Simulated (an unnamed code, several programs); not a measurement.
NaTlTe2 as one 4-atom ordering (P3m1) on the wurtzite lattice, relaxed with PBE in the unnamed code (plane waves, PAW): space group P3m1 (No. 156), trigonal; conventional cell a = 4.860 Å, c = 8.243 Å, 42.15 Å³ an atom. Na has 4 Te at 2.97–3.26 Å; Tl has 4 Te at 2.77–3.07 Å; Te has 3 Tl at 3.07 Å and 1 Na at 3.26 Å; Te has 1 Tl at 2.77 Å and 3 Na at 2.97 Å. The cell was then scaled with its shape and fractional coordinates held, which makes it stiffer than a relaxed compression. Simulation only: spin-unpolarised, and no claim that this is the phase found in nature.

```
V (Å³/atom)  E (meV/atom)
     39.618         10.81
     40.882          2.50
     42.147          0.00
     44.676          8.76
```

Task: Pass a cubic E = c₀ + c₁u + c₂u² + c₃u³, with u = V − 41.831 Å³, through these points.

Result: c₀ = 0.13, c₁ = -0.909, c₂ = 1.602, c₃ = -0.0760 (meV and Å³).

Task: Where is the minimum, and what bulk modulus follows?

Result: dE/du = 0 at u = +0.290, so V₀ = 42.12 Å³. B = V₀ d²E/dV² = 42.12 × (2c₂ + 6c₃u) = 42.12 × 3.072 = 129 meV/Å³, and 1 meV/Å³ is 0.16022 GPa: 21 GPa. A third-order Birch-Murnaghan fit to all five points gives 42.13 Å³ and 20 GPa.

Task: Predict the energy and the pressure at the withheld volume, 43.411 Å³.

Result: With u = +1.580: E ≈ 2.39 meV and P = −dE/dV ≈ -0.57 GPa. The run gives 2.36 meV and, from its stress, -0.57 GPa.

Time and hardware: 5 of the runs behind this (PBE single point; inputs of 4 atoms) took 4.6 to 5 s of wall time each (median 4.8 s), on 2 threads of Arm Neoverse V2. Launch command: `dft run input.yaml --threads 2 --pin off --max-ram 2764MiB --backend cpu --events-out ev --progress --plain --runs-dir out`. The hosts were shared, so the times are rough. The unnamed code was a development build.
